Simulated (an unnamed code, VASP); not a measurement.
## HgS in VASP and in the unnamed code

```xyz
2
Lattice="4.2566 0.0000 0.0000 -2.1283 3.6864 0.0000 0.0000 0.0000 28.0000" Properties=species:S:1:pos:R:3 pbc="T T T"
Hg    0.0000    2.4576   14.0506
S     2.1283    1.2288   13.9494
```

The cell was built by a generator and needn't be a form met in nature.

Alike in both runs: functional PBE; dispersion D3(BJ); k mesh 12 × 12 × 1; occupations gaussian, width 0.1 eV; no spin polarisation.

The unnamed code relaxed the structure, and its values are those at the end. VASP's run is a single point on that final structure, the one shown.

|  | VASP | unnamed code |
| --- | --- | --- |
| version | VASP 6.6.1 | unnamed code |
| potentials or method | VASP PAW PBE potentials, release 64 (Hg, S) | scalar-relativistic, plane waves, PAW |
| plane-wave cutoff (eV) | 520 | 420 |
| valence electrons in the cell | 18 | 26 |

```csv
,VASP,unnamed code,unnamed code less VASP
gap on the k mesh at the Fermi level (eV),none,none,-
rms of the force components (eV/Å),0.005,0.001,-0.0045
"work function, face that differs most (eV)",5.37,5.36,-0.005
```

A gap of «none» marks a metal or a gap that the smearing closes. The two sets of potentials don't hold the same shells in valence.

The runs have no spin-orbit coupling, so splittings on Hg are missing.
